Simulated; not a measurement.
A trial cell of ScAl3, before relaxation:

```cif
data_structure
_symmetry_space_group_name_H-M 'P 1'
_symmetry_Int_Tables_number 1
_cell_length_a 9.4446
_cell_length_b 9.4446
_cell_length_c 9.4446
_cell_angle_alpha 17.341
_cell_angle_beta 17.341
_cell_angle_gamma 17.341
_cell_volume 65.32
loop_
_atom_site_label
_atom_site_type_symbol
_atom_site_fract_x
_atom_site_fract_y
_atom_site_fract_z
_atom_site_occupancy
Sc1 Sc 0.00000 0.00000 0.00000 1
Al1 Al 0.75000 0.75000 0.75000 1
Al2 Al 0.50000 0.50000 0.50000 1
Al3 Al 0.25000 0.25000 0.25000 1
```

Computed with DFT PBE, scalar-relativistic, plane waves, PAW. Cutoff 420 eV, Gaussian smearing, Γ-centred meshes. Cell and atoms relax first on a coarse mesh and then on a finer one. In between, the cell is made exact in the group found at 0.06 Å. In metals the finer mesh still leaves noise of several meV/atom or more. The steps can't lower the symmetry of their start. No spin polarisation in the relaxation; trial moments died out in a coarse test.

A guess keeps its type if space group and coordination stay and the shape of the cell changes little (axis ratios within about 15 %, angles within 6°); the volume may change.

Question: Will the relaxed cell still be of the starting type?

Answer: It keeps its type. The symmetry stays R-3m (No. 166). The volume per atom grows by 14.7 %, from 16.3 to 18.7 Å³. The shortest distance goes from 2.85 Å (Sc–Al, Al–Al and Sc–Sc) to 2.83 Å (Al–Al). The ratio c/a of the conventional cell changes by a factor of 0.93. Counting neighbours within 15 % of an atom's shortest distance, the start has Al 12, Sc 12 and the end Al 12, Sc 12.

The zero of energy is the elements' standard structures at the same level; no fitted shifts are applied.

Question: At what energy does it end?

Answer: −0.09 eV/atom.

The last run used an 18×18×18 mesh for its 4-atom cell and Gaussian smearing of 0.10 eV. A structure relaxed within its symmetry needn't be a true minimum. Another cell of ScAl3 relaxed alike, in Pm-3m, lies 0.37 eV/atom lower, so this cell isn't the stable form at this level.

Wall times with 4 atoms in the input, where recorded: PBE single point (2 runs), 1.8 to 9 s each; PBE cell relaxation (3 runs), 8.8 s to 2.1 min each. They ran on one thread of AMD EPYC 7R43 (Zen 3) or Intel Xeon Platinum 8259CL (Skylake/Cascade Lake). Launch command: `dft run input.yaml --threads 1 --pin off --max-ram 2560MiB --backend cpu --events-out ev --progress --plain --runs-dir out`. The times give a sense of scale, and aren't a controlled comparison. The hosts were shared with other jobs. The program was a development build.
